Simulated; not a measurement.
**A trial form of ScAl₂N₃**

These are results of DFT PBE, scalar-relativistic, plane waves, PAW, not measurements. Cutoff 420 eV, Gaussian smearing, Γ-centred meshes. Cell and atoms relax first on a coarse mesh, the cell is then made exact in the group found at 0.06 to 0.08 Å, and last on a converged mesh; the steps can't lower the symmetry of their start. No spin polarisation.

The guess for ScAl₂N₃ was proposed by analogy with related compounds (P-3m1, No. 164). Its size is a guess.

Space group P-3m1 (No. 164). a = 3.197 Å, b = 3.197 Å, c = 7.810 Å, α = 90.00°, β = 90.00°, γ = 120.00°
```csv
atom,site,symmetry,x,y,z
Sc,1a,-3m.,0.0000,0.0000,0.0000
Al,2d,3m.,0.6667,0.3333,0.6667
N,2d,3m.,0.3333,0.6667,0.8333
N,1b,-3m.,0.0000,0.0000,0.5000
```

Energies over the elements count from the elements' standard structures at the same level (N₂ as a molecule), with no fitted energy shifts.

Task: Describe the relaxed structure.

Result: The symmetry stays P-3m1 (No. 164). The volume per atom shrinks by 17.8 %, from 11.5 to 9.5 Å³. The shortest distance goes from 2.26 Å (Al–N and Sc–N) to 2.07 Å (Al–N). Conventional cell: a = 2.997 Å, c = 7.307 Å. Sc has 6 N at 2.19 Å, 6 Sc at 3.00 Å and 6 Al at 3.02 Å; Al is surrounded by 6 N at 2.07–2.09 Å, 9 Al at 2.91–3.00 Å and 3 Sc at 3.02 Å; N on a site of symmetry 3m is surrounded by 3 Al at 2.07 Å and 3 Sc at 2.19 Å; N on a site of symmetry -3m is surrounded by 6 Al at 2.09 Å.

```cif
data_structure
_symmetry_space_group_name_H-M 'P-3m1'
_symmetry_Int_Tables_number 164
_cell_length_a 2.9966
_cell_length_b 2.9966
_cell_length_c 7.3074
_cell_angle_alpha 90.000
_cell_angle_beta 90.000
_cell_angle_gamma 120.000
_cell_volume 56.83
loop_
_atom_site_label
_atom_site_type_symbol
_atom_site_symmetry_multiplicity
_atom_site_Wyckoff_symbol
_atom_site_fract_x
_atom_site_fract_y
_atom_site_fract_z
_atom_site_occupancy
Sc1 Sc 1 a 0.00000 0.00000 0.00000 1
Al1 Al 2 d 0.66667 0.33333 0.66047 1
N1 N 2 d 0.33333 0.66667 0.81602 1
N2 N 1 b 0.00000 0.00000 0.50000 1
```

Task: How does it come out in energy, and is it a metal?

Result: The formation energy is −1.350 eV/atom and the gap on the 12×12×4 mesh of the 6-atom cell is 1.07 eV.

The last run used Gaussian smearing of 0.02 eV. Kohn–Sham gaps at this level usually fall short of measured ones. A later test with randomly moved atoms came back to the same energy, though modes that don't fit the test's cell weren't probed. Another cell of the same search, in Cmc2_1, lies 88 meV/atom lower, so this cell isn't the stable form at this level.

Time and hardware: 3 of the runs behind this (PBE cell relaxation; inputs of 6 to 12 atoms) needed 4.5 to 66 s of wall time each, on one thread of Intel Xeon 6975P-C (Granite Rapids). Launch command: `dft run input.yaml --threads 1 --pin off --max-ram 2560MiB --backend cpu --events-out ev --progress --plain --runs-dir out`. The hosts were shared, and the program was a development build.
